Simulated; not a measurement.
The elements of this relaxed trial crystal are hidden behind letters.

```
lattice vectors (Å)
   3.0258    0.0000    0.0000
   0.0000    5.5190    0.0000
   0.0000    0.0000   16.1358
fractional positions
X 0.0000 0.0000 0.4105
X 0.0000 0.0000 0.5895
Z 0.0000 0.0000 0.0000
Z 0.0000 0.0000 0.2110
Z 0.0000 0.0000 0.7890
Q 0.0000 0.5000 0.1002
Q 0.0000 0.5000 0.3091
Q 0.0000 0.5000 0.5000
Q 0.0000 0.5000 0.6909
Q 0.0000 0.5000 0.8998
```

Computed with DFT PBE, scalar-relativistic, plane waves, PAW. Plane waves to 420 eV, a 12×8×4 mesh through Γ for the 10-atom cell and 0.10 eV Gaussian smearing; no spin polarisation.

| Quantity | Value |
| --- | --- |
| Space group | Pmmm (No. 47) |
| Conventional cell | a = 3.026 Å, b = 5.519 Å, c = 16.136 Å |
| Volume per atom | 26.95 Å³ |
| Density | 6.21 g/cm³ |
| Energy over the elements | +0.14 eV/atom |
| Gap on the 12×8×4 mesh of the 10-atom cell | 0 eV (a metal) |

Energies are uncorrected and count from the elements' standard states at the same level.

Question: X is a p-block element of period 3, Z is a p-block element of period 5 and Q is a p-block element of period 5. Which elements are they?

Answer: X = Al, Z = In, Q = Sb, so the formula is Al2In3Sb5. Density times volume gives a mean mass of 6.21 × 26.95/1.6605 = 100.8 u per atom, and this set has 100.7 u. Around Al lie 3 Al at 2.89–3.03 Å, 4 Sb at 3.11–3.21 Å and 1 In at 3.22 Å; In on a site of symmetry mmm is surrounded by 2 In at 3.03 Å, 4 Sb at 3.20 Å and 2 In at 3.41 Å; Sb on a site of symmetry mm2 is surrounded by 2 Sb at 3.03 Å, 4 In at 3.20–3.29 Å and 2 Sb at 3.23–3.37 Å; 3 more sites not described. Other sets within the hints have nearly the same mass, so mass alone doesn't settle it; this one was computed.

These runs have no spin–orbit coupling, which can matter for Sb. A structure relaxed within its symmetry needn't be a true minimum. Another cell of Al2In3Sb5 relaxed alike, in Pmm2, lies 44 meV/atom lower, so this cell isn't the stable form at this level.

Wall times with 10 atoms in the input, where recorded: PBE single point, 37 s; PBE cell relaxation (3 runs), 5.4 to 58 min each. They ran on one thread of Intel Xeon at 2.5 GHz (Skylake/Cascade Lake). Launch command: `dft run input.yaml --threads 1 --pin off --max-ram 2560MiB --backend cpu --events-out ev --progress --plain --runs-dir out`. Each time covers all that its run computed. The hosts were shared, and the program was a development build.
